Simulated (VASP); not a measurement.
Write the native input for VASP 6.6.1 that does the following.

```
Task                   : relaxation of cell and atoms
Functional             : PBE
Potentials or basis    : VASP PAW PBE potentials, release 64 (Be, H)
Cutoff                 : 600 eV
k mesh                 : 4 × 4 × 4
Occupations            : gaussian, width 0.02 eV
Spin                   : no spin polarisation
Dipole correction      : no
Further INCAR settings : LREAL = Auto; ALGO = Normal; EDIFF = 1e-06; IBRION = 2; EDIFFG = -0.01; NSW = 100; ISIF = 3
```

The structure of BeH2 lies in POSCAR:

```
BeH2
1.0
   -3.8568469111      3.8568469111      3.8568469111
    3.8568469111     -3.8568469111      3.8568469111
    3.8568469111      3.8568469111     -3.8568469111
Be H
6 12
Direct
    0.5000000000      0.7500000000      0.2500000000
    0.7500000000      0.2500000000      0.5000000000
    0.7500000000      0.5000000000      0.2500000000
    0.5000000000      0.2500000000      0.7500000000
    0.2500000000      0.7500000000      0.5000000000
    0.2500000000      0.5000000000      0.7500000000
    0.6588054067      0.0000000000      0.3411945933
    0.6588054067      0.6588054067      0.3176108134
    0.3411945933      0.6823891866      0.3411945933
    0.3411945933      0.6588054067      0.0000000000
    0.6823891866      0.3411945933      0.3411945933
    0.6588054067      0.3176108134      0.6588054067
    0.0000000000      0.3411945933      0.6588054067
    0.6588054067      0.3411945933      0.0000000000
    0.0000000000      0.6588054067      0.3411945933
    0.3411945933      0.0000000000      0.6588054067
    0.3411945933      0.3411945933      0.6823891866
    0.3176108134      0.6588054067      0.6588054067
```

The cell was built by a generator and needn't be a form met in nature.

One way to write it, as run:

INCAR

```
SYSTEM = BeH2
PREC = Accurate
ENCUT = 600
EDIFF = 1E-6
ISMEAR = 0
SIGMA = 0.02
LREAL = Auto
LASPH = .TRUE.
NELM = 60
ALGO = Normal
ISIF = 3
LWAVE = .FALSE.
LCHARG = .FALSE.
GGA = PE
IBRION = 2
NSW = 100
EDIFFG = -0.01
```

KPOINTS

```
Automatic mesh
0
G
  4 4 4
  0 0 0
```

Potentials or basis: VASP PAW PBE potentials, release 64 (Be, H).

Command:

```sh
$ cat potpaw_PBE.64/Be/POTCAR potpaw_PBE.64/H/POTCAR > POTCAR
$ mpirun -np 1 vasp_std > vasp.out
```

It gave:

```json
{
  "Pressure after relaxing": "0.1 GPa",
  "Largest force after relaxing": "0.005 eV/Å",
  "Band gap on the k mesh": "5.86 eV, indirect (least direct gap 5.99 eV)"
}
```

Caveat: the relaxation stopped at its first step, so nothing moved.

It took 91 s on 1 thread of Intel(R) Xeon(R) Platinum 8488C (Sapphire Rapids), with other jobs on the host, peak memory 0.37 GiB.
